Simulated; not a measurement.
## BaYb2NiO5: settings compared

The command:

```bash
dft run input.yaml --threads 1 --pin off --max-ram 2560MiB --backend cpu --events-out ev --progress --plain --runs-dir out
```

The input file (plane waves):

```yaml
crystal:
  lattice:
    - [0.0, 5.64098, 0.0]
    - [3.688905, 0.0, 0.0]
    - [1.844452, 2.82049, -5.550539]
  atoms:
    - { symbol: Yb, position: [0.2027, 0.2027, 0.5946] }
    - { symbol: Yb, position: [0.7973, 0.7973, 0.4054] }
    - { symbol: Ba, position: [0.5, 0.0, 0.0] }
    - { symbol: Ni, position: [0.0, 0.5, 0.0] }
    - { symbol: O, position: [0.3883, 0.6486, 0.7028] }
    - { symbol: O, position: [0.9089, 0.6486, 0.7028] }
    - { symbol: O, position: [0.6117, 0.3514, 0.2972] }
    - { symbol: O, position: [0.0911, 0.3514, 0.2972] }
    - { symbol: O, position: [0.0, 0.0, 0.0] }
  symmetry: { tolerance: 0.0003 }
kpoints:
  mp_grid: { grid: [5, 5, 5], shift: [0, 0, 0] }
magnetization:
  spin_polarized: false
scf:
  occupations: { method: fermi_dirac }
hamiltonian:
  pseudopotentials: { kind: paw }
  xc: pbe
basis:
  ecutwfc: 420
output:
  forces: true
  stress: true
  eigenvalues: true
```

Origin of the cell: a known structure type with other elements, at an estimated volume, so it need not be a known compound.

The smearing width isn't typed, so it takes its default of 0.1 eV.

Output of this run (shortened):

```
Pseudopotentials: kind: paw
Pseudopotential: Yb, paw, valence charge 24, recommended cutoff 420 eV (normal), Yb.paw
Pseudopotential: Ba, paw, valence charge 10, recommended cutoff 420 eV (normal), Ba.paw
Pseudopotential: Ni, paw, valence charge 18, recommended cutoff 420 eV (normal), Ni.paw
Pseudopotential: O, paw, valence charge 6, recommended cutoff 420 eV (normal), O.paw
Functional definition: PBE
  exchange = pbe_x(kappa = kappa, mu = beta*pi^2/3)
  correlation = pbe_c(beta = beta)
Crystal: 9 atoms, lattice volume = 115.501 Å³
Basis set: ecut = 420 eV, 2265 PW (Γ), exchange–correlation on 80×50×90 points (8 copies of the dense FFT grid, shifted against one another)
Bands: 64, of which v1, the nominal top of the filled ones, is band 53 counted from 1 (52 counted from 0)
Symmetry: 8 space group operations
[… 10 lines left out …]
Initial density: superposition of atomic densities (neutral atoms: chi_scale 0, normalization atom), corrected by the library's trained network
Functional: x = pbe(κ = 0.804, μ = 0.219515), c = pbe(β = 0.066725)
SCF iter   1: F=—  HF=-42225.393775 eV  Δρ=1.22e-2  dr2=1.62e-1  defer=45
SCF iter   2: F=—  HF=-42225.397188 eV  Δρ=2.00e-2  dr2=4.44e-1  defer=66
SCF iter   3: F=—  HF=-42225.392051 eV  Δρ=1.51e-2  dr2=2.49e-1  defer=66
SCF iter   4: F=—  HF=-42225.391424 eV  Δρ=1.42e-2  dr2=2.26e-1  defer=66
SCF iter   5: F=—  HF=-42225.387292 eV  Δρ=6.41e-3  dr2=4.66e-2  defer=66
[… 5 lines left out …]
SCF iter  11: F=—  HF=-42225.386307 eV  Δρ=1.03e-4  dr2=1.20e-5  defer=63
SCF iter  12: F=—  HF=-42225.386307 eV  Δρ=7.29e-5  dr2=6.20e-6  defer=63
SCF iter  13: F=—  HF=-42225.386307 eV  Δρ=1.79e-5  dr2=1.77e-7  defer=63
SCF iter  14: F=—  HF=-42225.386307 eV  Δρ=2.18e-5  dr2=4.89e-7
SCF iter  15: F=-42225.386307 eV  HF=-42225.386307 eV  Δρ=9.27e-6  dr2=7.04e-8
SCF 1 converged in 15 iterations: F = -42225.386307 eV  dr2 = 7.04e-8
SCF converged after 15 iterations
Free energy (F): -42225.386307 eV
Harris-Foulkes:  -42225.386307 eV  (|F-HF|=5.83e-8)
Internal energy: -42224.903052 eV  (E = F + TS)
E sigma→0 (E₀):  -42225.144679 eV
Entropy (-TS):   -0.483255 eV (-53.695 meV/atom)
Fermi energy:    13.944841 eV
--- Per-component energies (eV) ---
  E_band       = -31.668340
  E_kinetic    = 2067.077949
  E_local      = -18521.909744  (includes V_loc(G=0)·N_el)
  E_nonlocal   = 1975.218583
  E_hartree    = 8020.768759
  E_xc         = -966.463320
  E_vxc        = -1146.489515  (∫ρ·V_xc dr)
  E_paw        = -22317.748275  (= ΣΔE_a)
  E_vpaw       = -447.117607  (= ΣTr[D̂ρ^β])
  E_aug_tail   = 0.012540  (compensation charges beyond the density's cutoff)
  E_ewald      = -12481.859544
  E_smearing   = -0.483255  (= −TS)
  Σ components = -42225.386307   (vs F -42225.386307, Δ=0.00e0)
--- Forces (eV/Å), atoms counted from 1 ---
  atom   1  Yb     0.000000    -0.000000     0.426436
  atom   2  Yb    -0.000000     0.000000    -0.426436
  atom   3  Ba    -0.000000    -0.000000     0.000000
  atom   4  Ni     0.000000     0.000000    -0.000000
  atom   5  O     -0.000000    -0.194824    -0.752314
  atom   6  O     -0.000000     0.194824    -0.752314
  atom   7  O      0.000000     0.194824     0.752314
  atom   8  O      0.000000    -0.194824     0.752314
  atom   9  O      0.000000     0.000000    -0.000000
  max |Σ_I F_I| component: 5.55e-17 eV/Å
--- Stress (GPa, compression-positive) ---
        6.889395      -0.000000       0.000000
       -0.000000       7.177792      -0.000000
        0.000000      -0.000000       7.484980
  P = ⅓ Tr σ = 7.1841 GPa (71.841 kbar)
```

The same input was run again with these changes:

1. `scf.convergence.dr2_threshold` default → 1.0e-05; `basis.xc_grid` default → 2
2. `hamiltonian.xc` pbe → lda
3. `kpoints.mp_grid.grid` [5, 5, 5] → [2, 2, 2]; `crystal.symmetry` { tolerance: 0.0003 } → { detect: false }
4. `scf.algorithm` default → density_mixing; `scf.mixing.preconditioner` default → resta; `hamiltonian.hubbard` default → { sites: [{ species: Yb, l: f, u_eff: 8.0 }], double_counting: amf }

```
 run        end  SCF iterations  P (GPa)  max force component (eV/Å)  moment (μB)  ΔE(σ→0) (meV/atom)
base  converged              15     7.18                       0.752            –                   0
   1  converged              12     7.18                       0.752            –                0.01
   2  converged              17    -5.31                       0.653            –                   –
   3  converged              16     7.26                       0.761            –               -3.71
   4  converged              30     6.95                       0.199            –                   –
```

Energies are compared only where functional, datasets, charge and starting cell are the same.

Not properties of the system: run 3 (too coarse or loose: `kpoints.mp_grid.grid` = [2, 2, 2]).

Caveats of the base run: f shells without a U or exact exchange are poorly placed; no spin polarisation, so a magnetic state may lie lower; no spin-orbit coupling, though heavy elements are present; the k mesh is coarse if the cell is a metal.

Run 1: the SCF threshold is loose for forces.

The base run ran for 15 s on 1 thread of Intel(R) Xeon(R) Platinum 8488C (Sapphire Rapids), on a shared host, peak memory 0.57 GiB, from the program's own first density.
